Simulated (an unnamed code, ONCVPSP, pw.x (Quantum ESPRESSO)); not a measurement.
From atom to crystal: ONCV potential for Hf (Z = 72)

```json
{"Element": "Hf (Z = 72)", "Generator": "ONCVPSP 4.0.1.1 (patched build)", "Type": "optimised norm-conserving Vanderbilt (ONCV)", "Functional": "PBE", "Relativity": "scalar-relativistic", "Frozen core": "[Xe] 4f14", "Valence charge": "4", "Reference configuration": "5d2 6s2", "Partial waves": "6s: rc 3.20 bohr, ncon 4, nbas 7, qcut 2.4 1/bohr, 3 projectors, debl 2.4 Ha; p scattering state at 0.45 Ha: rc 3.30 bohr, ncon 5, nbas 8, qcut 2.3 1/bohr, 3 projectors, debl 3.5 Ha; 5d: rc 1.85 bohr, ncon 4, nbas 7, qcut 5.5 1/bohr, 2 projectors, debl 2.7 Ha", "Local potential": "polynomial inside 1.80 bohr (lpopt 5, dvloc0 6 Ha)", "Core correction": "none"}
```

In the p channel the program set the typed energies aside and used 0.050, 3.550, 7.050 Ha.

Atomic tests: cutoffs needed: 12 Ha and 15 Ha (the cutoffs (Ha) at which the residual kinetic energy of the hardest occupied pseudo-wave falls to 1 and 0.1 mHa per electron) The cutoffs count occupied waves only; projector 3 of the p channel, the hardest unoccupied one, needs 31 Ha at the loose tolerance.; ghost test: no bound ghost flagged; GHOST(+) flagged for s at 169.9 eV, p at 219.4 eV; configuration tests: 1 of 4 tests not solved or not reliable.

Crystal test: fcc Hf in pw.x 7.5, no spin, 13³ k-points, Fermi–Dirac smearing 0.01 Ry, cutoffs 35/140 Ry. The lattice is a test structure that the element need not adopt, and mesh and smearing are coarse.

pw.x input:

```
&control
  calculation='scf', prefix='x', pseudo_dir='./', outdir='./tmp', tstress=.true., disk_io='low'
/
&system
  ibrav=0, nat=1, ntyp=1, ecutwfc=35, ecutrho=140, nbnd=9,
  occupations='smearing', smearing='fd', degauss=0.01
/
&electrons
  conv_thr=1e-09, mixing_beta=0.4, electron_maxstep=70
/
ATOMIC_SPECIES
Hf 1.0 Hf.UPF
CELL_PARAMETERS angstrom
  0.00000000 2.24669474 2.24669474
  2.24669474 0.00000000 2.24669474
  2.24669474 2.24669474 0.00000000
ATOMIC_POSITIONS crystal
Hf 0.0000 0.0000 0.0000
K_POINTS automatic
13 13 13 0 0 0
```

```bash
pw.x < Hf.scf.in > Hf.scf.out
```

Q: How does the run end?

A: It converges; the pressure is 0.09 GPa against -0.23 GPa from all-electron LAPW. The largest radius (3.30 bohr) exceeds half the bond length (3.00 bohr), so the spheres overlap, which is one possible source of error among others. Atomic configuration tests: 1 of 4 tests not solved or not reliable. The log shows:

```
     kinetic-energy cutoff     =      35.0000  Ry
     charge density cutoff     =     140.0000  Ry
     scf convergence threshold =      1.0E-09
     Exchange-correlation= PBE
     number of k points=    84  Fermi-Dirac smearing, width (Ry)=  0.0100
     iteration #  1     ecut=    35.00 Ry     beta= 0.40
     total energy              =      -6.05412218 Ry
     estimated scf accuracy    <       0.01495810 Ry
     iteration #  2     ecut=    35.00 Ry     beta= 0.40
     total energy              =      -6.05319619 Ry
     estimated scf accuracy    <       0.00421058 Ry
     iteration #  3     ecut=    35.00 Ry     beta= 0.40
     total energy              =      -6.05358284 Ry
     estimated scf accuracy    <       0.00004609 Ry
     iteration #  4     ecut=    35.00 Ry     beta= 0.40
     c_bands:  1 eigenvalues not converged
     c_bands:  1 eigenvalues not converged
     c_bands:  1 eigenvalues not converged
     c_bands:  1 eigenvalues not converged
     total energy              =      -6.05360270 Ry
     estimated scf accuracy    <       0.00001053 Ry
     iteration #  5     ecut=    35.00 Ry     beta= 0.40
     total energy              =      -6.05360462 Ry
     estimated scf accuracy    <       0.00000131 Ry
     iteration #  6     ecut=    35.00 Ry     beta= 0.40
     total energy              =      -6.05360475 Ry
     estimated scf accuracy    <       0.00000011 Ry
     iteration #  7     ecut=    35.00 Ry     beta= 0.40
     the Fermi energy is     8.6281 ev
!    total energy              =      -6.05360478 Ry
     estimated scf accuracy    <          6.9E-10 Ry
     smearing contrib. (-TS)   =      -0.00658541 Ry
     The total energy is F=E-TS. E is the sum of the following terms:
     one-electron contribution =       4.70252351 Ry
     hartree contribution      =       0.00988850 Ry
     xc contribution           =      -2.12023529 Ry
     ewald contribution        =      -8.63919608 Ry
     convergence has been achieved in   7 iterations
          total   stress  (Ry/bohr**3)                   (kbar)     P=        0.86
```

Timing: one of the runs behind this, made with ONCVPSP, took 8.4 s on one thread of Arm Neoverse N1. Command: `oncvpsp.x < Hf.dat > Hf.out`. The machine was shared with other jobs.
